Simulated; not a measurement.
All numbers below come from an electronic-structure code, DFT PBE, scalar-relativistic, plane waves, PAW. Settings: cutoff 420 eV, Γ-centred meshes spaced at most about 0.3 Å⁻¹, and about 0.25 Å⁻¹ or finer for metals (2π included), Gaussian smearing. No spin polarisation in the final relaxations.

Temperature and zero-point effects are left out.

Compare these two cells of Cu2Sn, each relaxed at this level.

A.

```cif
data_structure
_symmetry_space_group_name_H-M 'P-3m1'
_symmetry_Int_Tables_number 164
_cell_length_a 4.1078
_cell_length_b 4.1078
_cell_length_c 7.3004
_cell_angle_alpha 90.000
_cell_angle_beta 90.000
_cell_angle_gamma 120.000
_cell_volume 106.68
loop_
_atom_site_label
_atom_site_type_symbol
_atom_site_symmetry_multiplicity
_atom_site_Wyckoff_symbol
_atom_site_fract_x
_atom_site_fract_y
_atom_site_fract_z
_atom_site_occupancy
Cu1 Cu 2 d 0.66667 0.33333 0.05551 1
Cu2 Cu 2 c 0.00000 0.00000 0.83479 1
Sn1 Sn 2 d 0.33333 0.66667 0.33377 1
```

B.

```cif
data_structure
_symmetry_space_group_name_H-M 'P-3m1'
_symmetry_Int_Tables_number 164
_cell_length_a 3.8393
_cell_length_b 3.8393
_cell_length_c 9.2603
_cell_angle_alpha 90.000
_cell_angle_beta 90.000
_cell_angle_gamma 120.000
_cell_volume 118.21
loop_
_atom_site_label
_atom_site_type_symbol
_atom_site_symmetry_multiplicity
_atom_site_Wyckoff_symbol
_atom_site_fract_x
_atom_site_fract_y
_atom_site_fract_z
_atom_site_occupancy
Cu1 Cu 2 d 0.33333 0.66667 0.42556 1
Cu2 Cu 2 d 0.66667 0.33333 0.30938 1
Sn1 Sn 2 c 0.00000 0.00000 0.83784 1
```

Question: Which form is favoured at zero pressure, and by what margin per atom?

Answer: A is lower, by 157 meV/atom. A has space group P-3m1 (No. 164), 17.8 Å³/atom and no gap on its mesh; B has space group P-3m1 (No. 164), 19.7 Å³/atom and no gap. Counting all near atoms (those within 1.25 times the shortest distance at each site; a plus sign parts nearer from farther groups; a slash parts the counts of unlike sites), A has Cu 10/6+7, Sn 7 and B has Cu 7, Sn 3+1. The denser one is the lower, and pressure would at first widen the difference. Even the lower one lies +0.10 eV/atom against the reference forms of the elements (uncorrected), so neither is stable at this level. In A, Cu on its first site is surrounded by 6 Cu at 2.50–2.51 Å, 1 Sn at 2.84 Å, 3 Cu at 2.87 Å and 3 Sn at 3.12 Å; Cu on its second site is surrounded by 4 Cu at 2.41–2.50 Å, 3 Sn at 2.67 Å and 3 Cu at 2.87 Å; Sn is surrounded by 3 Cu at 2.67 Å, 1 Cu at 2.84 Å, 3 Cu at 3.12 Å and 3 Sn at 3.39 Å. In B, Cu on its first site has 7 Cu at 2.45–2.61 Å and 3 Sn at 3.30 Å; Cu on its second site is surrounded by 4 Cu at 2.45–2.46 Å and 3 Sn at 2.60 Å; Sn is surrounded by 3 Cu at 2.60 Å, 1 Sn at 3.00 Å and 3 Cu at 3.30 Å. Both come from invented guesses.

Cells relaxed within their symmetry can be saddle points.

Of two of the runs behind this (PBE cell relaxation; inputs of 6 atoms), the shorter needed 1.7 min of wall time and the longer 2 min, on one thread of Intel Xeon 6975P-C (Granite Rapids). Launch command: `dft run input.yaml --threads 1 --pin off --max-ram 2560MiB --backend cpu --events-out ev --progress --plain --runs-dir out`. The hosts were shared, and the program was a development build.
